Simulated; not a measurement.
# Ti2O (H1 sheet): how the settings move a single-point run

Question: which choices in the input matter for Ti2O (H1 sheet)?

Method: reference: DFT, PBEsol, PAW with the program's default frozen-core files, scalar-relativistic.

1 further run of the same task is left out (it didn't finish).

### 1 The system as given

Symmetry: P-6m2, No. 187, hexagonal system. The conventional cell has a = 2.627 Å, b = 2.627 Å, c = 18.802 Å, α = 90.00°, β = 90.00°, γ = 120.00°. Around O (site symmetry -6m2) lie 6 Ti at 2.06 Å. Around Ti (site symmetry 3m) lie 3 O at 2.06 Å.

As a file:

```
O Ti
1.0
     2.62652    0.00000    0.00000
    -1.31326    2.27463    0.00000
     0.00000    0.00000   18.80220
O Ti
1 2
Direct
  0.00000 0.00000 0.50000
  0.33333 0.66667 0.57452
  0.33333 0.66667 0.42548
```

### 2 The reference run

Input file input.yaml:

```yaml
crystal:
  lattice:
    - [2.6265219885, 0.0, 0.0]
    - [-1.3132609942, 2.2746347656, 0.0]
    - [0.0, 0.0, 18.8022]
  atoms:
    - { symbol: O, position: [0.0, 0.0, 0.5] }
    - { symbol: Ti, position: [0.3333333333, 0.6666666667, 0.5745173498] }
    - { symbol: Ti, position: [0.3333333333, 0.6666666667, 0.4254826502] }
kpoints:
  mp_grid: { grid: [15, 15, 1] }
  band_path:
    path:
      - [0.0, 0.0, 0.0]
      - [0.5, 0.0, 0.0]
      - [0.3333333333, 0.3333333333, 0.0]
      - [0.0, 0.0, 0.0]
      - [0.0, 0.0, 0.5]
      - [0.5, 0.0, 0.5]
      - [0.3333333333, 0.3333333333, 0.5]
      - [0.0, 0.0, 0.5]
      - [0.5, 0.0, 0.5]
    npoints: 8
scf:
  occupations: { method: fermi_dirac, width: 0.02 }
hamiltonian:
  xc: pbesol
  pseudopotentials: { kind: paw }
output:
  forces: true
  stress: true
  eigenvalues: true
efield:
  axis: 3
  amplitude: 0
  dipole_correction: true
```

On the command line:

```console
$ dft run input.yaml --threads 2 --pin off --max-ram 4096MiB --backend cpu --events-out ev --progress --plain --runs-dir out
```

From the output:

```text
[...]
Basis set: ecut = 420 eV, 2229 PW (Γ), exchange–correlation on 36×36×256 points (8 copies of the dense FFT grid, shifted against one another)
[...]
k-points: 27 of 225 (time reversal used)
[...]
SCF iter   1: F=—  HF=-5508.623912 eV  |F-HF|=—  |Δ(HF+E_count)|=         —  Δρ=1.02e-2  dr2=8.93e-2  ethr=1.77e-3  p=0.000 e·Å  D=5.46e-14 V/Å  ΔV_dip=-0.00 eV  dr2_dipole=2.59e-6  V_vac-E_F(+/−)=4.66/4.66 eV  ⟨swp⟩=7.6  Hψ=2918  notcnv=0
[...]
preconditioner: auto → LDOS  [metal: Δε(μ)=0.042 eV  Ē_g=7.929 eV  σ=0.020 eV  W_gap=0.48  n_scr=12 (ndim 8)  ℏωp=13.1 eV  f_vac=0.625  D(μ)=2.57/eV (n_scr^D=12)  β→1.0]
SCF iter   2: F=—  HF=-5508.619444 eV  |F-HF|=—  |Δ(HF+E_count)|=   4.47e-3  Δρ=6.71e-3  dr2=5.52e-2  ethr=2.98e-4  p=-0.000 e·Å  D=-8.26e-5 V/Å  ΔV_dip=0.00 eV  dr2_dipole=1.21e-5  V_vac-E_F(+/−)=4.76/4.76 eV  ⟨swp⟩=3.3  Hψ=1433  notcnv=0
[...]
SCF iter   7: F=—  HF=-5508.607661 eV  |F-HF|=—  |Δ(HF+E_count)|=   1.14e-5  Δρ=2.50e-5  dr2=1.09e-6  ethr=4.24e-8  p=0.000 e·Å  D=5.34e-7 V/Å  ΔV_dip=-0.00 eV  dr2_dipole=8.40e-12  V_vac-E_F(+/−)=4.91/4.91 eV  ⟨swp⟩=2.7  Hψ=885  notcnv=0
SCF iter   8: F=-5508.607662 eV  HF=-5508.607661 eV  |F-HF|=4.23e-7  |Δ(HF+E_count)|=   6.85e-7  Δρ=7.99e-6  dr2=5.70e-8  ethr=3.33e-10  p=0.000 e·Å  D=2.87e-8 V/Å  ΔV_dip=-0.00 eV  dr2_dipole=8.93e-13  V_vac-E_F(+/−)=4.91/4.91 eV  ⟨swp⟩=5.3  Hψ=2889  notcnv=0
[...]
SCF converged after 8 iterations
Free energy (F): -5508.607662 eV
[...]
E sigma→0 (E₀):  -5508.605767 eV
[...]
Fermi energy:    1.621100 eV
Dipole field:    D = 0.000002 V/Å  (p = 0.000001 e·Å, saw-weighted, corrected)
[...]
  P = ⅓ Tr σ = 6.4725 GPa (64.725 kbar)
[...]
```

Wall time 6.9 s (2 threads of Arm Neoverse V1, shared host); peak memory 0.35 GiB.

### 3 Changing settings: n_extra_bands 8

input.yaml: that of step 2 with these lines changed.

```diff
@@ -25,2 +25,3 @@
   occupations: { method: fermi_dirac, width: 0.02 }
+  n_extra_bands: 8
 hamiltonian:
@@ -32,2 +33,6 @@
   eigenvalues: true
+  write_density: true
+  write_potential: true
+  elf: true
+  volumetric_format: npy
 efield:
```

On the command line:

```console
$ dft run input.yaml --threads 2 --pin off --max-ram 4096MiB --backend cpu --events-out ev --progress --plain --runs-dir out
```

What it wrote:

```text
scf.n_extra_bands = 8 over 15 filled bands (N_el = 30.0): the run solves 23 bands
Engine: dft
Pseudopotentials: kind: paw
Pseudopotential: O, paw, valence charge 6, recommended cutoff 420 eV (normal)
Pseudopotential: Ti, paw, valence charge 12, recommended cutoff 420 eV (normal)
Functional definition: PBEsol
  exchange = pbesol_x
  correlation = pbesol_c
Crystal: 3 atoms, lattice volume = 112.331 Å³
Basis set: ecut = 420 eV, 2229 PW (Γ), exchange–correlation on 36×36×256 points (8 copies of the dense FFT grid, shifted against one another)
Bands: 23, of which v1, the nominal top of the filled ones, is band 15 counted from 1 (14 counted from 0)
Symmetry: 6 space group operations
k-points: 27 of 225 (time reversal used)
Non-local potential: O, projectors of the file, l = 0: 2, l = 1: 2, l = 2: 1
Non-local potential: Ti, projectors of the file, l = 0: 3, l = 1: 2, l = 2: 3, l = 3: 1
PAW form: soft (Blöchl's): semilocal exchange-correlation on the pseudo side does not see the compensation charge
PAW frozen core: O, regenerated for the run's functional, and the local potential with it (the file was generated under x = pbe(κ = 0.804, μ = 0.2195149727645171), c = pbe(β = 0.06672455060314922))
PAW frozen core: Ti, regenerated for the run's functional, and the local potential with it (the file was generated under x = pbe(κ = 0.804, μ = 0.2195149727645171), c = pbe(β = 0.06672455060314922))
PAW one-centre angular grid: O, 110 points (default); XC on 64 Gauss nodes
PAW one-centre angular grid: Ti, 590 points (default); XC on 64 Gauss nodes
Initial density: superposition of atomic densities (neutral atoms: chi_scale 0, normalization atom), corrected by the library's trained network
Initial wavefunctions: pseudopotential atomic-orbital guess
Functional: x = pbesol(κ = 0.804, μ = 0.12345679012345678), c = pbesol(β = 0.046)
SCF iter   1: F=—  HF=-5508.623442 eV  |F-HF|=—  |Δ(HF+E_count)|=         —  Δρ=1.02e-2  dr2=8.82e-2  ethr=1.77e-3  p=0.000 e·Å  D=5.46e-14 V/Å  ΔV_dip=-0.00 eV  dr2_dipole=2.91e-6  V_vac-E_F(+/−)=4.66/4.66 eV  ⟨swp⟩=7.1  Hψ=3094  notcnv=0
efield: sawtooth ramp at fractional position 0.9500 (placed from the atoms, in the widest stretch of the axis that holds none; the zero of the levels goes with the place), width 0.1000; the density the first Hamiltonian is built on has a dipole p = 0.000 e·Å; the dipole correction subtracts the counter field D = 5.46e-14 V/Å, which shifts the + side's vacuum level by -0.00 eV against the − side's; the planar-averaged density in the ramp window peaks in size at 2.4e-4 e/Å³
preconditioner: auto → LDOS  [metal: Δε(μ)=0.042 eV  Ē_g=9.182 eV  σ=0.020 eV  W_gap=0.48  n_scr=12 (ndim 8)  ℏωp=13.1 eV  f_vac=0.625  D(μ)=2.58/eV (n_scr^D=12)  β→1.0]
SCF iter   2: F=—  HF=-5508.618432 eV  |F-HF|=—  |Δ(HF+E_count)|=   5.01e-3  Δρ=6.54e-3  dr2=5.19e-2  ethr=2.94e-4  p=-0.000 e·Å  D=-5.07e-5 V/Å  ΔV_dip=0.00 eV  dr2_dipole=1.06e-5  V_vac-E_F(+/−)=4.77/4.77 eV  ⟨swp⟩=3.3  Hψ=1669  notcnv=0  defer=42
SCF iter   3: F=—  HF=-5508.607152 eV  |F-HF|=—  |Δ(HF+E_count)|=   1.13e-2  Δρ=1.75e-3  dr2=2.85e-3  ethr=1.73e-4  p=0.000 e·Å  D=1.76e-5 V/Å  ΔV_dip=-0.00 eV  dr2_dipole=6.26e-8  V_vac-E_F(+/−)=4.83/4.83 eV  ⟨swp⟩=2.0  Hψ=985  notcnv=0  defer=42
SCF iter   4: F=—  HF=-5508.607649 eV  |F-HF|=—  |Δ(HF+E_count)|=   4.96e-4  Δρ=1.10e-3  dr2=1.18e-3  ethr=9.49e-6  p=0.000 e·Å  D=1.39e-5 V/Å  ΔV_dip=-0.00 eV  dr2_dipole=6.67e-10  V_vac-E_F(+/−)=4.87/4.87 eV  ⟨swp⟩=2.7  Hψ=1224  notcnv=0  defer=42
SCF iter   5: F=—  HF=-5508.607602 eV  |F-HF|=—  |Δ(HF+E_count)|=   4.67e-5  Δρ=2.53e-4  dr2=1.08e-4  ethr=3.94e-6  p=0.000 e·Å  D=7.74e-6 V/Å  ΔV_dip=-0.00 eV  dr2_dipole=3.49e-9  V_vac-E_F(+/−)=4.89/4.89 eV  ⟨swp⟩=2.1  Hψ=945  notcnv=0  defer=42
SCF iter   6: F=—  HF=-5508.607647 eV  |F-HF|=—  |Δ(HF+E_count)|=   4.48e-5  Δρ=1.06e-4  dr2=1.54e-5  ethr=3.59e-7  p=0.000 e·Å  D=2.39e-6 V/Å  ΔV_dip=-0.00 eV  dr2_dipole=5.21e-10  V_vac-E_F(+/−)=4.91/4.91 eV  ⟨swp⟩=3.2  Hψ=1065  notcnv=0  defer=42
SCF iter   7: F=—  HF=-5508.607661 eV  |F-HF|=—  |Δ(HF+E_count)|=   1.39e-5  Δρ=2.42e-5  dr2=1.03e-6  ethr=5.13e-8  p=0.000 e·Å  D=2.64e-7 V/Å  ΔV_dip=-0.00 eV  dr2_dipole=1.80e-12  V_vac-E_F(+/−)=4.91/4.91 eV  ⟨swp⟩=2.3  Hψ=837  notcnv=0  defer=42
SCF iter   8: F=-5508.607662 eV  HF=-5508.607661 eV  |F-HF|=3.73e-7  |Δ(HF+E_count)|=   6.72e-7  Δρ=7.48e-6  dr2=5.01e-8  ethr=3.33e-10  p=-0.000 e·Å  D=-1.59e-7 V/Å  ΔV_dip=0.00 eV  dr2_dipole=3.36e-13  V_vac-E_F(+/−)=4.91/4.91 eV  ⟨swp⟩=17.0  Hψ=5401  notcnv=0
SCF 1 converged in 8 iterations: F = -5508.607662 eV  dr2 = 5.01e-8
NSCF: frozen V_eff on 65 k-points
efield: sawtooth ramp at fractional position 0.9500 (kept from the solve that this one continues, or follows in the run), width 0.1000; the density the first Hamiltonian is built on has a dipole p = -0.000 e·Å; the dipole correction subtracts the counter field D = -1.59e-7 V/Å, which shifts the + side's vacuum level by +0.00 eV against the − side's; the planar-averaged density in the ramp window peaks in size at 5.8e-6 e/Å³
WARN: The output density's exchange-correlation potential varies sharply where the density is thin. Do not read a vacuum level from v_tot or v_xc, or from such a field of the output density. On a cell that repeats whose density bears no net charge and no dipole along the vacuum's axis use v_es (v_loc + v_h of the components); under efield.dipole_correction with no amplitude use v_es + v_field, which holds any external_charges[].barrier, or the levels of the report's work_function block, which leave it out; under a non-zero efield.amplitude the vacuum is tilted and has no level; on a cell that repeats and bears such a dipole with no correction it is tilted too, and efield.dipole_correction with no amplitude gives each side of its ramp a level where efield: is served; in a cell that repeats whose density bears a net charge (total_charge, or a fill off its count) it is curved and has none; of a slab under crystal.periodic whose density bears no net charge use v_es, which has a level on each side, short of where the two are joined; of another it falls or rises all the way out and has none; of a slab beside external_charges read slab_vacuum_level instead, which it has where they leave it neutral. The grid or the basis barely resolves most such structure, and the values can differ between equally converged runs; as a rule a tighter scf.convergence.dr2_threshold does not remove it. Where the density itself ripples (under the LDA too) a higher basis.ecutwfc lessens it. The files hold the spikes' plane waves up to the density's cutoff. Files: v_tot_of_output_density and the like, and their columns of v_z.tsv (output.write_potential); v_xc_of_output_density and the like, and their columns of v_comp_z.tsv (output.write_potential_components). Measured: with its Gaussian average of σ = 0.25 Å subtracted twice, the exchange-correlation potential is over 0.1 eV at 35 of the grid points where the equally averaged density (valence and model cores) is under 1e-3 e/Å³, and 0.380 eV at the most among them, at an averaged density of 4.2e-8 e/Å³. The input density's (outcome.potential() and, of a run that writes arrays, v_tot and v_xc) is over 0.1 eV, so measured, at 1517 points of its own thin density, 0.264 eV at the most. See output.write_potential in the manual, Limitations
SCF converged after 8 iterations
Free energy (F): -5508.607662 eV
Harris-Foulkes:  -5508.607661 eV  (|F-HF|=3.73e-7)
Internal energy: -5508.603872 eV  (E = F + TS)
E sigma→0 (E₀):  -5508.605767 eV
Entropy (-TS):   -0.003790 eV (-1.263 meV/atom)
Fermi energy:    1.621067 eV
Dipole field:    D = 0.000001 V/Å  (p = 0.000001 e·Å, saw-weighted, corrected)
Work function:   Φ+ = 4.9122 eV   Φ− = 4.9122 eV
Levels:          The Fermi level and band energies are counted from a zero that moves with the ramp; work functions are not
--- Per-component energies (eV) ---
  E_band       = -662.469526
  E_kinetic    = 733.054885
  E_local      = -26022.955330  (includes V_loc(G=0)·N_el)
  E_nonlocal   = 69.674206
  E_hartree    = 12639.423373
  E_xc         = -269.032671
  E_vxc        = -340.349852  (∫ρ·V_xc dr)
  E_paw        = -2200.073044  (= ΣΔE_a)
  E_vpaw       = -380.756637  (= ΣTr[D̂ρ^β])
  E_aug_tail   = 0.002637  (compensation charges beyond the density's cutoff)
  E_efield     = 0.000000  (sawtooth field / dipole correction)
  E_vefield    = 0.000000  (∫n·V_field dr)
  E_ewald      = 9540.988016
  E_core_change = 0.314057  (= ΣΔE_core)
  E_smearing   = -0.003790  (= −TS)
  E_closure    = 0.000000  (closes the sum)
  Σ components = -5508.607662   (vs F -5508.607662, Δ=0.00e0)
--- Forces (eV/Å), atoms counted from 1 ---
  atom   1  O      0.00000000     0.00000000    -0.00000012
  atom   2  Ti     0.00000000     0.00000000     0.60350856
  atom   3  Ti    -0.00000000     0.00000000    -0.60350923
  max |Σ_I F_I| component: 7.86e-7 eV/Å
--- Stress (GPa, compression-positive) ---
        8.502388      -0.000000      -0.000000
       -0.000000       8.502388      -0.000000
       -0.000000      -0.000000       2.412637
  P = ⅓ Tr σ = 6.4725 GPa (64.725 kbar)
--- Band table (eV; the first three rows and the last of 27) ---
  k-point 0: bands = ["-55.0573", "-55.0097", "-31.9655", "-31.4496", "-30.6472", "-30.6472", "-30.6175", "-30.6175", "-19.6916", "-6.5326", "-3.3396", "-3.3396", "-1.6133", "0.2989", "0.7487", "1.7060", "2.4545", "2.4545", "3.0402", "3.0402", "4.8608", "4.8608", "5.1581"]
  k-point 1: bands = ["-55.0455", "-54.9983", "-31.9493", "-31.4398", "-30.7124", "-30.6782", "-30.6607", "-30.6303", "-19.6536", "-6.4558", "-3.5764", "-3.3700", "-1.4567", "0.2529", "0.8463", "1.7337", "2.4550", "2.5831", "2.9046", "3.1056", "4.8277", "4.8949", "5.0584"]
  k-point 2: bands = ["-55.0122", "-54.9660", "-31.9036", "-31.4122", "-30.8936", "-30.8477", "-30.6986", "-30.6665", "-19.5475", "-6.2612", "-4.1771", "-3.4595", "-1.0321", "0.1655", "1.0426", "1.7662", "2.4925", "2.6218", "2.9577", "3.3141", "4.7354", "4.8945", "5.0471"]
  k-point 26: bands = ["-54.7432", "-54.7055", "-31.7008", "-31.5786", "-31.5690", "-31.5129", "-31.4952", "-31.1884", "-18.7084", "-6.7621", "-5.6637", "-5.5899", "1.4526", "1.5051", "1.6165", "1.7335", "2.2871", "3.9623", "4.4911", "4.5361", "4.5664", "6.4695", "11.2501"]
```

It took 8.5 s on 2 threads of Arm Neoverse V1, shared host; peak memory 0.39 GiB.

Energy and cycle count are those of the reference, so the change (band count) left the result and the number of cycles as they were.

### 4 Comparison

```
               run     ending  energy change  gap (eV)  force (eV/Å)  cycles   time
         reference  converged              0      0.00          0.60       8  6.9 s
1: n_extra_bands 8  converged   0.0 meV/atom      0.00          0.60       8  8.5 s
```

Times don't compare one to one where runs were asked for different outputs or read a saved state (see the inputs); cycles may leave out searches for a lower state.

Residual by cycle in the longest SCF loop of each run; runs are numbered as in the table. The quantity is the density residual dr2, in eV.

```
cycle  reference    run 1
    1     0.0893   0.0882
    2     0.0552   0.0519
    3    0.00298  0.00285
    4    0.00102  0.00118
    5     1.1e-4   1.1e-4
    6     1.3e-5   1.5e-5
    7     1.1e-6   1.0e-6
    8     5.7e-8   5.0e-8
```

Energy and cycle count are those of the reference, so the change (band count) left the result and the number of cycles as they were. The reference has no spin polarisation; with Ti present, a magnetic state may lie lower.
